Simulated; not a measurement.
All numbers below come from an electronic-structure code, DFT PBE, scalar-relativistic, plane waves, PAW. All cells share a 420 eV cutoff and Γ-centred k meshes spaced at most about 0.3 Å⁻¹ (about 0.25 or finer for metals, 2π included). No spin polarisation.

Temperature and zero-point effects are left out.

Problem. Order these relaxed structures of LiSi3N2 by energy, lowest first, with the energy over the lowest of them.
A.

```
CELL_PARAMETERS angstrom
2.66690 0.00000 0.00000
0.00000 2.66690 0.00000
0.00000 0.00000 9.55462
ATOMIC_POSITIONS crystal
Li 0.00000 0.00000 0.00000
Si 0.50000 0.50000 0.24880
Si 0.50000 0.50000 0.50000
Si 0.50000 0.50000 0.75120
N 0.00000 0.00000 0.20843
N 0.00000 0.00000 0.79157
```

B.

```
CELL_PARAMETERS angstrom
3.48223 0.00000 0.00000
0.00000 3.48223 0.00000
0.00000 0.00000 5.64283
ATOMIC_POSITIONS crystal
Li 0.50000 0.50000 0.00000
Si 0.50000 0.00000 0.54511
Si 0.00000 0.50000 0.45489
Si 0.00000 0.00000 0.00000
N 0.50000 0.00000 0.86774
N 0.00000 0.50000 0.13226
```

C.

```
CELL_PARAMETERS angstrom
5.33480 0.00000 0.00000
-2.66740 4.62007 0.00000
0.00000 0.00000 2.80546
ATOMIC_POSITIONS crystal
Li 0.00000 0.00000 0.00000
Si 0.00000 0.50000 0.50000
Si 0.50000 0.00000 0.50000
Si 0.50000 0.50000 0.50000
N 0.66667 0.33333 0.00000
N 0.33333 0.66667 0.00000
```

D.

```
CELL_PARAMETERS angstrom
4.43016 0.00000 0.00000
-2.21508 3.83663 0.00000
0.00000 0.00000 4.87939
ATOMIC_POSITIONS crystal
Li 0.00000 0.00000 0.50000
Si 0.66667 0.33333 0.75818
Si 0.66667 0.33333 0.24183
Si 0.33333 0.66667 0.00000
N 0.00000 0.00000 0.12339
N 0.00000 0.00000 0.87661
```

Solution. B (0 meV/atom), A (190 meV/atom), C (785 meV/atom), D (802 meV/atom). Forms: B P-4m2; A P4/mmm; C P6/mmm; D P-6m2. B holds Si–Si nets (shortest 2.51 Å); A holds Si–Si units of three or more atoms (shortest 2.40 Å); D holds Si–Si chains (shortest 2.36 Å) and N–N pairs (shortest 1.20 Å) (bonds between like non-metal atoms; other contacts aren't counted). All come from invented guesses.

The k mesh leaves some 4 meV/atom of noise in the energy of each metallic cell. In P-4m2, P4/mmm, P6/mmm, P-6m2 an odd number of electrons in the primitive cell allows no gap without spin; a larger cell or a magnetic state could open one. Cells relaxed within their symmetry can be saddle points. Some candidate types were left out of the draw beforehand, so a known form may be missing.
